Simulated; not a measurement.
# Ga2Cl3: from a trial structure to a relaxed crystal

Method: DFT PBE, scalar-relativistic, plane waves, PAW. Cutoff 420 eV, Γ-centred k mesh, Gaussian smearing, no spin polarisation in the final step.

Ga2Cl3 was placed on the sites of a reported Mg3P2 cell (Pn-3m, No. 224), with Ga in place of P, Cl in place of Mg, at a guessed volume.

```yaml
crystal:
  lattice:
    - [6.37367, 0.00000, 0.00000]
    - [0.00000, 6.37367, 0.00000]
    - [0.00000, 0.00000, 6.37367]
  atoms:
    - { symbol: Ga, position: [0.25000, 0.25000, 0.25000] }
    - { symbol: Ga, position: [0.25000, 0.75000, 0.75000] }
    - { symbol: Ga, position: [0.75000, 0.75000, 0.25000] }
    - { symbol: Ga, position: [0.75000, 0.25000, 0.75000] }
    - { symbol: Cl, position: [0.00000, 0.50000, 0.50000] }
    - { symbol: Cl, position: [0.00000, 0.50000, 0.00000] }
    - { symbol: Cl, position: [0.50000, 0.00000, 0.50000] }
    - { symbol: Cl, position: [0.00000, 0.00000, 0.50000] }
    - { symbol: Cl, position: [0.50000, 0.00000, 0.00000] }
    - { symbol: Cl, position: [0.50000, 0.50000, 0.00000] }
```

Cell and atoms relax at zero pressure; the relaxation can't lower the symmetry of the start.

Energies over the elements count from the elements' standard structures at the same level (Cl₂ as a molecule), with no empirical corrections.

Problem. Which crystal results?

Solution. It keeps Pn-3m (No. 224). Conventional cell: a = 6.644 Å. Around Ga lie 6 Cl at 2.88 Å; around Cl lie 4 Ga at 2.88 Å and 4 Cl at 3.32 Å.

```cif
data_structure
_symmetry_space_group_name_H-M 'Pn-3m:1'
_symmetry_Int_Tables_number 224
_cell_length_a 6.6436
_cell_length_b 6.6436
_cell_length_c 6.6436
_cell_angle_alpha 90.000
_cell_angle_beta 90.000
_cell_angle_gamma 90.000
_cell_volume 293.23
loop_
_atom_site_label
_atom_site_type_symbol
_atom_site_symmetry_multiplicity
_atom_site_Wyckoff_symbol
_atom_site_fract_x
_atom_site_fract_y
_atom_site_fract_z
_atom_site_occupancy
Ga1 Ga 4 b 0.25000 0.25000 0.25000 1
Cl1 Cl 6 d 0.00000 0.50000 0.50000 1
```

Problem. What are its volume, energy, density and gap?

Solution. The volume per atom is 29.32 Å³ and the density is 2.78 g/cm³. The energy over the elements is -0.53 eV/atom. The gap on the 6×6×6 mesh is 0 eV (a metal).

The final run used a 6×6×6 mesh on its 10-atom cell and 0.10 eV smearing. The k mesh leaves about 4 meV/atom of noise in metals. A structure relaxed within its symmetry needn't be a true minimum.

Cost: 3 runs of about 2.9 core-minutes in all, on Arm Neoverse V1 (shared hosts).